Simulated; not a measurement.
**ThP (WC type): equation of state**

The task here is to estimate one member of a computed series from the others.

Computed with an electronic-structure code (DFT r²SCAN, scalar-relativistic, plane waves, PAW, unless a step's input says otherwise).

1 further run of the same task is left out (it didn't finish).

## The system as given

It takes space group P-6m2 (No. 187, hexagonal). Conventional cell: a = 3.966 Å, b = 3.966 Å, c = 3.756 Å, α = 90.00°, β = 90.00°, γ = 120.00°. Around Th (site symmetry -6m2) lie 6 P at 2.96 Å. Around P (site symmetry -6m2) lie 6 Th at 2.96 Å.

As a file:

```cif
data_structure
_symmetry_space_group_name_H-M 'P 1'
_symmetry_Int_Tables_number 1
_cell_length_a 3.9657
_cell_length_b 3.9657
_cell_length_c 3.7561
_cell_angle_alpha 90.000
_cell_angle_beta 90.000
_cell_angle_gamma 120.000
_cell_volume 51.16
loop_
_atom_site_label
_atom_site_type_symbol
_atom_site_fract_x
_atom_site_fract_y
_atom_site_fract_z
_atom_site_occupancy
Th1 Th 0.00000 0.00000 0.00000 1
P1 P 0.66667 0.33333 0.50000 1
```

This cell comes from an earlier session at r²SCAN: 25.580 Å³/atom at 0.03 GPa, on a 10×10×10 mesh.

Volume factors to run: 0.980, 1.020, 0.960, 1.040, 1.070.

The first run:

input.yaml reads:

```yaml
crystal:
  lattice:
    - [3.9391261112, 0.0, 0.0]
    - [-1.9695630556, 3.411383281, 0.0]
    - [0.0, 0.0, 3.7309367555]
  atoms:
    - { symbol: Th, position: [0.0, 0.0, 0.0] }
    - { symbol: P, position: [0.6666666667, 0.3333333333, 0.5] }
basis:
  ecutwfc: 500
  ecutrho_ratio: 4
kpoints:
  mp_grid: { grid: [10, 10, 10] }
hamiltonian:
  xc: r2scan
scf:
  occupations: { method: gaussian, width: 0.05 }
output:
  forces: true
  stress: true
  eigenvalues: true
relax:
  f_tol: 0.01
  max_steps: 40
  cell: { stress_tol: 0.1, fix: [volume] }
```

The run is started by

```sh
> dft run input.yaml --threads 2 --pin off --max-ram 3072MiB --backend cpu --events-out ev --progress --plain --runs-dir out
```

Steps of the session up to this table: At 0.980 of the relaxed volume; At 1.020 of the relaxed volume; Volume × 0.960; Volume × 1.040; Volume × 1.070.

One of the session's tables, all rows but one given; the rest of the session is left out.

It belongs to the step «Energy and pressure against volume». 

```
volume (Å³/atom)  energy (meV/atom)  pressure (GPa)
          24.556              13.35            4.31
          25.068                  ?               ?
          25.580               0.00            0.03
          26.091               2.96           -1.84
          26.603              11.60           -3.53
          27.370              34.09           -5.79
```

Q: Estimate the row for volume (Å³/atom) = 25.068 from the others.

Worked estimate for «energy (meV/atom)». A straight line through the neighbours (24.556, 13.35) and (25.580, 0.00) gives 13.35 + (0.00 − 13.35) × (25.068 − 24.556) / (25.580 − 24.556) = 6.67; a parabola fitted to 3 rows on both sides gives 3.46.

As computed: energy (meV/atom): 3.27; pressure (GPa): 2.07. In «energy (meV/atom)» the line misses by +3.40 and the parabola by +0.19.

Wall time of the runs with 2 atoms in the input, where recorded: r2SCAN fixed-volume relaxation (5 runs), 35 to 39 s each; r2SCAN single point, 40 s. They ran on 2 threads of Arm Neoverse V1. This isn't a like-for-like benchmark. The hosts were shared, and the program was a development build.
